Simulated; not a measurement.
All numbers below come from DFT PBE, scalar-relativistic, plane waves, PAW. All cells share a 420 eV cutoff and Γ-centred k meshes spaced at most about 0.3 Å⁻¹ (about 0.25 or finer for metals, 2π included). No spin polarisation.

Formation energies are uncorrected and refer to the elements' standard structures at the same level (F₂ as a molecule).

All energies are static (0 K, no zero-point motion). Larger cells and other orderings weren't all tried, so the list isn't exhaustive.

A search for Ge5F gave 6 distinct relaxed structures. Coordination counts Ge atoms around F (those within 1.25 times the shortest such distance or 1.15 times the sum of covalent radii; a plus sign parts nearer from farther groups; the shortest distance is added where it is long for a bond). Cells relaxed within their symmetry can be saddle points.

Task: Which structure of Ge5F came out lowest?

Result: The one with space group P6/mmm (No. 191), reached from: random cell. It has a = 4.662 Å, c = 5.524 Å, 17.3 Å³/atom, no gap on the mesh. Ge on a site of symmetry 3m is surrounded by 4 Ge at 2.62–2.69 Å, 1 Ge at 2.90 Å, 3 F at 2.99 Å and 3 Ge at 3.06 Å; Ge on a site of symmetry 6/mmm is surrounded by 2 F at 2.76 Å and 12 Ge at 3.06 Å; around F lie 2 Ge at 2.76 Å and 12 Ge at 2.99 Å (long contacts). Its energy over the elements is −0.11 eV/atom. It lies below the elements, which doesn't yet make it stable against other compounds or structures. An observed structure of this formula, if there is one, may be missing.

```xyz
6
Lattice="4.6617 0.0000 0.0000 -2.3309 4.0372 0.0000 0.0000 0.0000 5.5238" Properties=species:S:1:pos:R:3 pbc="T T T"
Ge    0.0000    2.6915    1.3122
Ge    2.3309    1.3457    1.3122
Ge    2.3309    1.3457    4.2117
Ge    0.0000    2.6915    4.2117
Ge    0.0000    0.0000    2.7619
F     0.0000    0.0000    0.0000
```

Task: How much higher is the P6/mmm structure with 19.8 Å³/atom and coordination F 6+12 from 3.0 Å (reached from: GdNi5 type (P6/mmm))?

Result: 149 meV/atom. It has no gap on its mesh. It holds Ge–Ge nets (shortest 2.59 Å).

Task: How much higher is the P-62m structure with 17.8 Å³/atom and coordination F 12 from 2.9 Å (reached from: MgPt5 type (P-62m))?

Result: 40 meV/atom. It has no gap on its mesh.

Some structure types and database cells were kept out of the candidates from the start, so a known form may be missing.
